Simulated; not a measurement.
## BeIr3: reading a single point

```xyz
4
Lattice="3.7168 -0.0720 -0.0003 -0.0720 3.6771 -0.0381 -0.0003 -0.0381 3.7714" Properties=species:S:1:pos:R:3 pbc="T T T"
Ir   -0.0100    1.8193    1.8026
Ir    1.8173    0.0341    1.8969
Ir    1.7804    1.8690    0.0256
Be    0.0395   -0.0031    3.7444
```

Method: r2SCAN, with U_eff = 3.78 eV on Ir d (all-electron-ortho-atomic projectors), spin-orbit coupling; PAW, plane waves to 500 eV, 5×5×5 (shifted by 0.5, 0, 0 steps) mesh, fermi-dirac occupations (width 0.0183 eV), atoms fixed.

No atom carries over 0.3 μB, and the net moment is 0.29 μB a cell; the state need not be the lowest.

Charges: Bader charges in e: Be +1.67, Ir -0.60 to -0.51. In the mean Be gives up most and Ir takes most.
Electronic structure: It is a metal, with about 3 states/eV a cell as the mean within 0.25 eV of the Fermi level, mostly Ir d (83 %).
Forces: The largest is on Ir1: 1.63 eV/Å, components (-1.16, 0.63, 0.96). It makes 156° with the line to a nearest neighbour, Ir3 at 2.52 Å, pointing away from it.
Stress: The pressure is 10.5 GPa (compression positive), so with the atoms held at these fractions the cell would first expand; the forces are large, so a full relaxation may end otherwise. The principal stresses 4.3, 10.8, 16.5 GPa differ, so its shape would change too.

Origin: a cell with some sites substituted, so it need not be a known compound. Caveats: the k mesh is coarse if the cell is a metal; atoms or cell far from equilibrium.

Timing: the run behind this (4 atoms in its input) needed 8 min of wall time on 2 threads (processor not recorded). The program was a development build.
